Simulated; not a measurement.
Input

```yaml
crystal:
  lattice:
    - [-1.6825381412, 2.0518550926, 1.5020587751]
    - [2.0518550926, -1.6825381412, 1.5020587751]
    - [3.3576204677, 3.3576204677, -0.8256541024]
  atoms:
    - { symbol: Ti, position: [0.0416786235, 0.9583213765, 0.0] }
    - { symbol: Ti, position: [0.7083213765, 0.2916786235, 0.5] }
hamiltonian:
  xc: r2scan
  pseudopotentials:
    kind: paw
    paw:
      Ti: "pseudopotentials/Ti.paw"
basis:
  ecutwfc: 500
  fft_grid_basis: typed
kpoints:
  mp_grid: { grid: [14, 14, 8], shift: [0, 0, 0] }
magnetization:
  spin_polarized: false
scf:
  occupations: { method: fermi_dirac, width: 0.1 }
  lower_state_search: "off"
output:
  stress: true
```

Output

```
Warning: 4 symmetry operations that the atoms keep within the bar at which the run's group was sought (crystal.symmetry.tolerance 1.0e-5, or twice it) were not taken beside the 4 unitary ones that the detection took (of a slab, those that keep its plane). If the more symmetric cell is meant, write the vectors of crystal.lattice to more decimals, or, with the positions in fractional coordinates, give it by lengths and angles (which lays the cell in the standard orientation, to which the deck's other Cartesian keys then refer), with the lengths that are meant to be equal typed equal, the angles likewise, and each angle that the symmetry fixes typed at its exact value (of a frozen-density pass: in the run whose state it reads). The detection then takes those 4 too, where the atoms keep them as a group. The lattice (crystal.lattice as typed, or as saved on a frozen-density pass laid at its state's geometry) misses each of them by more than the tolerance, the farthest off changing a squared length by the fraction 4.2e-5. The run does not impose them: its cell is that one, or, where this deck is also told that its lattice was moved onto its group, that cell laid onto the operations that were taken. If the cell is strained on purpose, what lies past the tolerance is rightly left out.
Engine: dft, x86_64-unknown-linux-gnu
Pseudopotentials: kind: paw
Pseudopotential: Ti, paw, valence charge 12, recommended cutoff 500 eV (meta_gga) 
Functional definition: r2SCAN
  parameter k0 = 0.174
  parameter k1 = 0.065
  parameter a1 = 4.9479
  exchange = r2scan_x(k0 = k0, k1 = k1, a1 = a1)
  correlation = r2scan_c
Crystal: 2 atoms, lattice volume = 38.806 Å³
Basis set: ecut = 500 eV, 977 PW (Γ), exchange–correlation on 96×96×144 points (64 copies of the dense FFT grid, shifted against one another)
Bands: 16, of which v1, the nominal top of the filled ones, is band 12 counted from 1 (11 counted from 0)
Symmetry: 4 space group operations
Space group: C2/c (ITA 15), of the structure as read, at distance tolerance 3.4e-5 Å
k-points: 429 of 1568
Non-local potential: Ti, projectors of the file, l = 0: 3, l = 1: 2, l = 2: 3, l = 3: 1
PAW form: soft (Blöchl's): semilocal exchange-correlation on the pseudo side does not see the compensation charge
PAW frozen core: Ti, regenerated for the run's functional (the file was generated under x = pbe(κ = 0.804, μ = 0.2195149727645171), c = pbe(β = 0.06672455060314922))
PAW one-centre angular grid: Ti, 590 points (default); XC on 160 Gauss nodes
Initial density: superposition of atomic densities (neutral atoms: chi_scale 0, normalization atom), corrected by the library's trained network
Initial wavefunctions: pseudopotential atomic-orbital guess
Functional: x = r2scan, c = r2scan; τ floored in thin density (d = 2e-4 eV/Å³)
SCF iter   1: F=-5008.550543 eV  HF=-5008.604467 eV  |F-HF|=5.39e-2  |Δ(HF+E_count)|=         —  Δρ=1.76e-2  dr2=1.16e-1  dr2_τ=1.22e-2  ethr=1.77e-3  ⟨swp⟩=3.4  Hψ=30204  notcnv=0
SCF iter   2: F=-5008.613358 eV  HF=-5008.616379 eV  |F-HF|=3.02e-3  |Δ(HF+E_count)|=   1.19e-2  Δρ=5.33e-3  dr2=1.07e-2  dr2_τ=1.08e-3  ethr=4.84e-4  ⟨swp⟩=4.2  Hψ=57475  notcnv=0
automatic band count: the SCF goes on with 20 bands, as 16 were too few: the levels above may hold too much charge
SCF iter   3: F=-5008.616928 eV  HF=-5008.616303 eV  |F-HF|=6.25e-4  |Δ(HF+E_count)|=   7.61e-5  Δρ=1.60e-3  dr2=4.63e-4  dr2_τ=1.15e-4  ethr=4.47e-5  ⟨swp⟩=2.1  Hψ=16453  notcnv=0
SCF iter   4: F=-5008.617008 eV  HF=-5008.616980 eV  |F-HF|=2.80e-5  |Δ(HF+E_count)|=   6.78e-4  Δρ=3.43e-4  dr2=1.96e-5  dr2_τ=2.72e-6  ethr=1.93e-6  ⟨swp⟩=2.1  Hψ=14417  notcnv=0
SCF iter   5: F=-5008.617010 eV  HF=-5008.617010 eV  |F-HF|=1.60e-7  |Δ(HF+E_count)|=   2.98e-5  Δρ=3.19e-5  dr2=2.72e-7  dr2_τ=2.62e-8  ethr=8.17e-8  ⟨swp⟩=2.9  Hψ=15723  notcnv=0
SCF iter   6: F=-5008.617010 eV  HF=-5008.617010 eV  |F-HF|=8.29e-10  |Δ(HF+E_count)|=   3.46e-8  Δρ=6.23e-6  dr2=8.02e-9  dr2_τ=7.68e-10  ethr=4.17e-10  ⟨swp⟩=4.0  Hψ=22907  notcnv=0
SCF 1 converged in 6 iterations: F = -5008.617010 eV  dr2 = 8.02e-9
SCF converged after 6 iterations
Free energy (F): -5008.617010 eV
Harris-Foulkes:  -5008.617010 eV  (|F-HF|=8.29e-10)
Internal energy: -5008.542190 eV  (E = F + TS)
E sigma→0 (E₀):  -5008.579600 eV
Entropy (-TS):   -0.074820 eV (-37.410 meV/atom)
Fermi energy:    11.728818 eV
--- Per-component energies (eV) ---
  E_band       = -384.298195
  E_kinetic    = 539.023056
  E_local      = -1738.954192  (includes V_loc(G=0)·N_el)
  E_nonlocal   = 14.240438
  E_hartree    = 702.237362
  E_xc         = -183.765824
  E_vxc        = -262.560645  (∫ρ·V_xc dr)
  E_paw        = -2112.498938  (= ΣΔE_a)
  E_vpaw       = -358.628127  (= ΣTr[D̂ρ^β])
  E_aug_tail   = 0.000199  (compensation charges beyond the density's cutoff)
  E_vtau       = 18.102530  (kinetic-family band-sum trace: ∫τ·v_τ [+ j·A + Jᵃ·Aᵃ] dr)
  E_ewald      = -2228.317376
  E_core_change = -0.506914  (= ΣΔE_core)
  E_smearing   = -0.074820  (= −TS)
  E_closure    = 0.000000  (closes the sum)
  Σ components = -5008.617010   (vs F -5008.617010, Δ=0.00e0)
--- Stress (GPa, compression-positive) ---
      -10.803225       0.043847      -0.010043
        0.043847     -10.803225      -0.010043
       -0.010043      -0.010043     -10.844002
  P = ⅓ Tr σ = -10.8168 GPa (-108.168 kbar)
```

Launched by

```sh
dft run input.yaml --threads 1 --pin off --max-ram 3584MiB --backend cpu --events-out ev --progress --plain --runs-dir out
```

On 1 thread of Intel(R) Xeon(R) Platinum 8259CL CPU @ 2.50GHz (Skylake/Cascade Lake) (shared host) this took about 46 s of wall time and 46 s of CPU time.
